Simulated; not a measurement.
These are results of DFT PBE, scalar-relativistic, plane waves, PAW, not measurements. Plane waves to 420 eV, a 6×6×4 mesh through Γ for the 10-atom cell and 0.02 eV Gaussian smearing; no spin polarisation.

Formation energies are uncorrected and count from the elements' standard states at the same level.

Q: Find a candidate monoclinic wide-gap insulator that holds O and 2 more elements, with a gap near 3.0 eV, a formation energy near −3.33 eV/atom and a density near 8.12 g/cm³, in a cell of 10 atoms.

A: LaLu3O6, space group Pm (No. 6). La has 2 O at 2.22 Å, 3 O at 2.44–2.57 Å, 1 O at 3.42 Å, 2 La at 3.71 Å, 4 O at 3.83–3.89 Å and 8 Lu at 3.86–3.95 Å; Lu on its first site is surrounded by 4 O at 2.09–2.21 Å, 1 O at 2.62 Å, 1 O at 3.41 Å, 2 O at 3.64 Å, 6 Lu at 3.69–3.83 Å and 4 La at 3.86 Å; Lu on its second site has 2 O at 2.14 Å, 4 O at 2.30–2.40 Å, 4 Lu at 3.49 Å, 2 Lu at 3.71 Å, 3 O at 3.90–4.05 Å and 4 La at 3.92–3.95 Å; O on its first site is surrounded by 3 Lu at 2.21–2.26 Å and 1 Lu at 2.62 Å; 6 more sites not described.

Space group Pm (No. 6). a = 4.135 Å, b = 3.708 Å, c = 10.131 Å, α = 90.00°, β = 90.58°, γ = 90.00°
```
atom  site  symmetry       x       y       z
  La    1b         m  0.7008  0.5000  0.1779
  Lu    1a         m  0.1948  0.0000  0.9129
  Lu    1a         m  0.2144  0.0000  0.4538
  Lu    1b         m  0.7203  0.5000  0.6629
   O    1a         m  0.7504  0.0000  0.7907
   O    1b         m  0.2192  0.5000  0.3201
   O    1b         m  0.2195  0.5000  0.6045
   O    1a         m  0.9002  0.0000  0.0896
   O    1b         m  0.3643  0.5000  0.9790
   O    1a         m  0.7160  0.0000  0.5086
```

The volume per atom is 15.53 Å³. The density is 8.12 g/cm³. The energy over the elements is −3.331 eV/atom and the gap on the 6×6×4 mesh of the 10-atom cell is 3.03 eV.

It was reached by relaxing an invented guess, and it needn't be the stable form of this composition. Other answers may fit too; this one was computed.

Kohn–Sham gaps at this level usually fall short of measured ones. A structure relaxed within its symmetry needn't be a true minimum.

Wall time of the runs with 10 atoms in the input, where recorded: PBE single point, 27 s; PBE cell relaxation (3 runs), 34 s to 29 min each. They ran on 4 threads of Intel Xeon at 2.5 GHz (Skylake/Cascade Lake). Launch command: `dft run input.yaml --threads 4 --pin off --max-ram 8192MiB --backend cpu --events-out ev --progress --plain --runs-dir out`. Each time covers all that its run computed. The hosts were shared, and the program was a development build.
